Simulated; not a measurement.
# Strain and the gap of SrTe (zincblende)

Zincblende SrTe, relaxed with r2SCAN in a PAW code. The symmetry is F-43m (No. 216, cubic); conventional cell a = 7.450 Å, 51.68 Å³ an atom. Sr has 4 Te at 3.23 Å; Te has 4 Sr at 3.23 Å.

The axes x, y and z are those of this cell:
```
CELL_PARAMETERS angstrom
0.00000 3.72483 3.72483
3.72483 0.00000 3.72483
3.72483 3.72483 0.00000
ATOMIC_POSITIONS crystal
Sr 0.00000 0.00000 0.00000
Te 0.25000 0.25000 0.25000
```

Unstrained: The PBE gap is indirect, 2.766 eV (X to Γ), below the direct gap of 2.909 eV at Γ. With r2SCAN the valence top lies at U and the conduction bottom at Γ, 3.226 eV higher; the smallest vertical gap, at Γ, is 3.355 eV. HSE06 gives an indirect gap of 3.558 eV, from U to Γ; the least direct gap is 3.678 eV at Γ. Meshes: PBE 6×6×6, r2SCAN 6×6×6, HSE06 4×4×4. Strains are changes of length per length. After each strain the atoms were relaxed again with r2SCAN within the symmetry that the strain leaves, so tilts or polar shifts that break it weren't tested; points keep the names that they have in the unstrained zone. Under uniaxial strain the other axes carry as much stress as the strained one: the cell is very soft in shear and may be mechanically unstable. Spin-unpolarised throughout. Whether this structure exists isn't addressed.

Changes of the least gap in eV (an overlap counts as a negative gap):

| strain | volume change (%) | space group | PBE | r2SCAN | HSE06 | energy rise, r2SCAN (meV/atom) |
| --- | --- | --- | --- | --- | --- | --- |
| uniaxial -3.06 % along z | -3.1 | I-4m2 | +0.034 | +0.041 | +0.045 | 3.6 |
| isotropic -5.3 % on every length | -15.1 | F-43m | +0.276 | +0.121 | +0.291 | 109.3 |
| epitaxial -3.38 % in the xy plane, free normal strain +5.41 % | -1.6 | I-4m2 | -0.120 | -0.118 | -0.124 | 3.5 |

Uniaxial -3.06 % along z, other directions held. HSE06: the gap goes from 3.558 to 3.603 eV (+0.045 eV); the edges move from U → Γ to X → Γ. Stress change with r2SCAN, compression positive: xx +0.74, yy +0.74, zz +0.75 GPa.

Isotropic -5.3 % on every length. HSE06: the gap goes from 3.558 to 3.849 eV (+0.291 eV); it turns from indirect (U → Γ) to direct (X). Stress change with r2SCAN, compression positive: xx +5.18, yy +5.18, zz +5.18 GPa.

Epitaxial -3.38 % in the xy plane, free normal strain +5.41 %. HSE06: the gap goes from 3.558 to 3.434 eV (-0.124 eV). Stress change with r2SCAN, compression positive: xx +0.38, yy +0.38, zz +0.02 GPa.

No spin-orbit coupling is included; it can move band edges with weight on the heavy atoms by tenths of an eV.

The meshes of the hybrids are coarse, so their gaps aren't converged to the digits shown.

Run times: 15 timed runs behind this (inputs of 2 atoms) needed 1.2 to 84 s of wall time each (median 8.6 s), on 2 to 4 threads of Arm Neoverse N1 or Arm Neoverse V1. For example: PBE single point (3 runs), 1.2 to 2 s each on 4 threads; r2SCAN single point (4 runs), 2.6 to 8.7 s each on 2 to 4 threads; PBE band structure, 7.9 s on 2 threads; PBE relaxation, 8.6 s on 2 threads; r2SCAN relaxation, 20 s on 2 threads; HSE06 single point (4 runs), 20 to 84 s each on 2 to 4 threads. Launch command of the longest: `dft run input.yaml --threads 2 --pin off --max-ram 2211MiB --backend cpu --events-out ev --progress --plain --runs-dir out`. The times give a sense of scale, and aren't a controlled comparison. The hosts were shared, so the times are rough. The program was a development build.
